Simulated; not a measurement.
# Structure types of AgCl compared at 65 GPa

Structure types of AgCl are relaxed in primitive cells with their symmetry kept at 65 GPa, on PAW files; LAPW relaxes the small cells further and takes the PAW cell for the others (marked *). The enthalpy is E + pV at zero temperature, without zero-point motion. Only the types listed were tried, and differences under about 5 meV/atom are mesh noise. The real phase may be another.

Level of theory: DFT with r²SCAN, scalar-relativistic, in the program; Fermi–Dirac smearing of 0.08 eV, no spin polarisation. LAPW: all electrons, basis error target 0.5 meV/atom; PAW: frozen-core files, cutoff 500 eV.

k meshes: rocksalt 16×16×16, CsCl 15×15×15, zincblende 14×14×14, wurtzite 10×10×6, NiAs 11×11×6.

The PAW files were made under PBE.

Q: Which type is lowest in enthalpy, and by how much?

A: CsCl, 196 meV/atom below distorted NiAs. The whole table:

```json
{"start type": "rocksalt", "ends as": "rocksalt, Fm-3m", "a, b, c (Å)": "4.807, 4.807, 4.807", "V (Å³/atom)": "13.88", "H − H(lowest), LAPW (meV/atom)": "308.3", "same, PAW": "308.8"}
{"start type": "CsCl", "ends as": "CsCl, Pm-3m", "a, b, c (Å)": "2.969, 2.969, 2.969", "V (Å³/atom)": "13.08", "H − H(lowest), LAPW (meV/atom)": "0.0", "same, PAW": "0.0"}
{"start type": "zincblende", "ends as": "zincblende, F-43m", "a, b, c (Å)": "5.056, 5.056, 5.056", "V (Å³/atom)": "16.15", "H − H(lowest), LAPW (meV/atom)": "1602.2", "same, PAW": "1605.0"}
{"start type": "wurtzite*", "ends as": "distorted wurtzite, P6_3mc", "a, b, c (Å)": "2.810, 2.810, 8.032", "V (Å³/atom)": "13.74", "H − H(lowest), LAPW (meV/atom)": "553.7", "same, PAW": "554.4"}
{"start type": "NiAs*", "ends as": "distorted NiAs, P6_3/mmc", "a, b, c (Å)": "2.915, 2.915, 7.266", "V (Å³/atom)": "13.37", "H − H(lowest), LAPW (meV/atom)": "195.9", "same, PAW": "196.0"}
```

Q: Split the lead of CsCl over distorted NiAs into energy and pV.

A: For distorted NiAs less CsCl: ΔE = +79.7 meV/atom, and p·ΔV = 65 GPa × +0.2863 Å³ × 6.242 meV/(GPa·Å³) = +116.2 meV/atom, together 195.9 meV/atom. CsCl wins on both counts.

Timing: 10 timed runs behind this (inputs of 2 to 4 atoms) needed 21 s to 3.7 min of wall time each (median 54 s), on 2 threads of Arm Neoverse V1. Launch command: `dft run input.yaml --threads 2 --pin off --max-ram 5120MiB --backend cpu --events-out ev --progress --plain --runs-dir out`. The hosts were shared, so the times are rough. The program was a development build.
